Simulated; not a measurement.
# CdTe (rocksalt type): how the settings move a single-point run

How sensitive is a single-point run of CdTe (rocksalt type) to its settings? A reference run comes first, then one run with altered input.

Program: an electronic-structure code. Level of theory: reference: DFT, r2SCAN, all-electron LAPW, scalar-relativistic. These are calculated values, not measurements.

## (1) The structure to begin with

The structure is cubic, space group Fm-3m (No. 225). The conventional cell has a = 5.269 Å, b = 5.269 Å, c = 5.269 Å, α = 90.00°, β = 90.00°, γ = 90.00°. Cd (site symmetry m-3m) has 6 Te at 2.63 Å as nearest neighbours. Around Te (site symmetry m-3m) lie 6 Cd at 2.63 Å.

Coordinates:

```xyz
2
Lattice="0.0000 2.6347 2.6347 2.6347 0.0000 2.6347 2.6347 2.6347 0.0000" Properties=species:S:1:pos:R:3 pbc="T T T"
Cd    0.0000    0.0000    0.0000
Te    2.6347    2.6347    2.6347
```

## (2) Baseline

input.yaml reads:

```yaml
crystal:
  lattice:
    - [0.0, 2.6347411085, 2.6347411085]
    - [2.6347411085, 0.0, 2.6347411085]
    - [2.6347411085, 2.6347411085, 0.0]
  atoms:
    - { symbol: Cd, position: [0.0, 0.0, 0.0] }
    - { symbol: Te, position: [0.5, 0.5, 0.5] }
kpoints:
  mp_grid: { grid: [13, 13, 13] }
scf:
  occupations: { method: fermi_dirac, width: 0.08 }
hamiltonian:
  xc: r2scan
  pseudopotentials: { kind: all_electron, lapw: { basis_error: 0.001 } }
output:
  forces: true
  stress: true
  eigenvalues: true
  populations: true
```

The run is started by

```sh
$ dft run input.yaml --threads 1 --pin off --max-ram 2048MiB --backend cpu --events-out ev --progress --plain --runs-dir out
```

Excerpt of the output:

```text
[...]
Basis set: ecut = 295.0799960381575 eV, 411 PW (Γ), exchange–correlation at level 3
[...]
k-points: 84 of 2197
[...]
SCF iter   1: F=—  HF=-337164.724072 eV  |F-HF|=—  |Δ(HF+E_count)|=         —  Δρ=2.73e-2  dr2=4.34e-1  dr2_τ=2.88e-1  ethr=8.03e-4  ⟨swp⟩=2.2  Hψ=17469  notcnv=0
preconditioner: auto → Kerker (q_TF=auto, 2.911 Å⁻¹)  [metal: Δε(μ)=0.136 eV  Ē_g=16.029 eV  σ=0.080 eV  W_gap=0.40  n_scr=14 (ndim 8)  ℏωp=26.0 eV  f_vac=0.000  D(μ)=0.51/eV (n_scr^D=0)]
SCF iter   2: F=—  HF=-337164.665121 eV  |F-HF|=—  |Δ(HF+E_count)|=   5.90e-2  Δρ=1.74e-2  dr2=1.85e-1  dr2_τ=3.05e-1  ethr=8.03e-4  ⟨swp⟩=2.0  Hψ=8102  notcnv=0  defer=1
[...]
SCF iter   9: F=—  HF=-337164.672192 eV  |F-HF|=—  |Δ(HF+E_count)|=   8.79e-9  Δρ=1.64e-5  dr2=1.28e-7  dr2_τ=6.27e-7  ethr=1.50e-9  ⟨swp⟩=2.4  Hψ=7768  notcnv=0
SCF iter  10: F=-337164.672192 eV  HF=-337164.672192 eV  |F-HF|=7.57e-10  |Δ(HF+E_count)|=   3.96e-9  Δρ=3.68e-6  dr2=4.84e-9  dr2_τ=3.45e-8  ethr=2.37e-10  ⟨swp⟩=3.0  Hψ=8011  notcnv=0
[...]
SCF converged after 10 iterations
Free energy (F): -337164.672192 eV
[...]
E sigma→0 (E₀):  -337164.666461 eV
[...]
Fermi energy:    21.700543 eV
[...]
  P = ⅓ Tr σ = 63.9681 GPa (639.681 kbar)
[...]
```

It took 40 s on 1 thread of Arm Neoverse V1, shared host; peak memory 0.59 GiB.

## (3) Changing settings: lower_state_search light

input.yaml: that of step 2 with these lines changed.

```diff
@@ -12,2 +12,3 @@
   occupations: { method: fermi_dirac, width: 0.08 }
+  lower_state_search: light
 hamiltonian:
```

The run is started by

```sh
$ dft run input.yaml --threads 1 --pin off --max-ram 2048MiB --backend cpu --events-out ev --progress --plain --runs-dir out
```

The log of the run, shortened:

```text
Cd: projections on atomic orbitals take those of the free atom 1s2 2s2 2p6 3s2 3p6 3d10 4s2 4p6 4d10 5s2, of charge +0.00 (hamiltonian.pseudopotentials.projection_atoms)
Te: projections on atomic orbitals take those of the free atom 1s2 2s2 2p6 3s2 3p6 3d10 4s2 4p6 4d10 5s2 5p4, of charge +0.00 (hamiltonian.pseudopotentials.projection_atoms)
LAPW: plane waves up to 8.801 Å⁻¹, error target 1.0e-3 eV per atom; small_component_spin mean_spin; Cd in spheres of 1.323 Å, 30 of its electrons in bands, Dirac shells []; Te in spheres of 1.312 Å, 24 of its electrons in bands, Dirac shells []
[...]
Pseudopotentials: kind: all_electron
Pseudopotential: Cd, LAPW, valence charge 30, Koelling and Harmon's equation, gaussian nucleus
Pseudopotential: Te, LAPW, valence charge 24, Koelling and Harmon's equation, gaussian nucleus
Functional definition: r2SCAN
[...]
Crystal: 2 atoms, lattice volume = 36.580 Å³
Basis set: ecut = 295.0799960381575 eV, 411 PW (Γ), exchange–correlation at level 3
Bands: 33, of which v1, the nominal top of the filled ones, is band 27 counted from 1 (26 counted from 0)
Symmetry: 48 space group operations
Space group: Fm-3m (ITA 225), of the structure as read, at distance tolerance 3.3e-5 Å
k-points: 84 of 2197
[...]
SCF iter   1: F=—  HF=-337164.724072 eV  |F-HF|=—  |Δ(HF+E_count)|=         —  Δρ=2.73e-2  dr2=4.34e-1  dr2_τ=2.88e-1  ethr=8.03e-4  ⟨swp⟩=2.2  Hψ=17469  notcnv=0
[...]
the basis was enlarged: its passes take 213.9 KiB over the memory plan, 1 of 1 planned eigensolver slots
[...]
SCF iter  10: F=-337164.672192 eV  HF=-337164.672192 eV  |F-HF|=7.57e-10  |Δ(HF+E_count)|=   3.96e-9  Δρ=3.68e-6  dr2=4.84e-9  dr2_τ=3.45e-8  ethr=2.37e-10  ⟨swp⟩=3.0  Hψ=8011  notcnv=0
[...]
SCF converged after 10 iterations
Free energy (F): -337164.672192 eV
[...]
E sigma→0 (E₀):  -337164.666461 eV
Entropy (-TS):   -0.011462 eV (-5.731 meV/atom)
Fermi energy:    21.700543 eV
[...]
--- Forces (eV/Å), atoms counted from 1 ---
  atom   1  Cd     0.00000000    -0.00000000    -0.00000000
  atom   2  Te    -0.00000000     0.00000000     0.00000000
[...]
--- Stress (GPa, compression-positive) ---
       63.968058      -0.000000      -0.000000
       -0.000000      63.968058       0.000000
       -0.000000       0.000000      63.968058
  P = ⅓ Tr σ = 63.9681 GPa (639.681 kbar)
--- Band table (eV; the first three rows and the last of 84) ---
[...]
--- Löwdin populations: 2 sites ---
  site symbol       q [e]
     0     Cd     46.7689
     1     Te     52.9788
  spilling = 0.002523 (of n_electrons = 100.000000)
```

Wall time 38 s (1 thread of Arm Neoverse V1, shared host); peak memory 0.59 GiB.

The changed input (search for lower states) leaves the energy the same to the digits printed.

## (4) Comparison

| run | ending | energy change | pressure (GPa) | gap (eV) | force (eV/Å) | cycles | time |
| --- | --- | --- | --- | --- | --- | --- | --- |
| reference | converged | 0 | 64.0 | 0.00 | 0.00 | 10 | 40 s |
| 1: lower_state_search light | converged | 0.0 meV/atom | 64.0 | 0.00 | 0.00 | 10 | 38 s |

Residual by cycle in the longest SCF loop of each run; runs are numbered as in the table. The quantity is the density residual dr2, in eV.

| cycle | reference | run 1 |
| --- | --- | --- |
| 1 | 0.434 | 0.434 |
| 2 | 0.185 | 0.185 |
| 3 | 0.104 | 0.104 |
| 4 | 0.0116 | 0.0116 |
| 5 | 3.7e-4 | 3.7e-4 |
| 6 | 7.2e-5 | 7.2e-5 |
| 7 | 1.4e-5 | 1.4e-5 |
| 8 | 8.1e-7 | 8.1e-7 |
| 9 | 1.3e-7 | 1.3e-7 |
| 10 | 4.8e-9 | 4.8e-9 |

The changed input (search for lower states) leaves the energy the same to the digits printed. Semilocal functionals close small gaps, so the missing gap need not be the real solid's. The structure is not at rest: the sound run finds 64 GPa, so these are no properties of the relaxed crystal. 
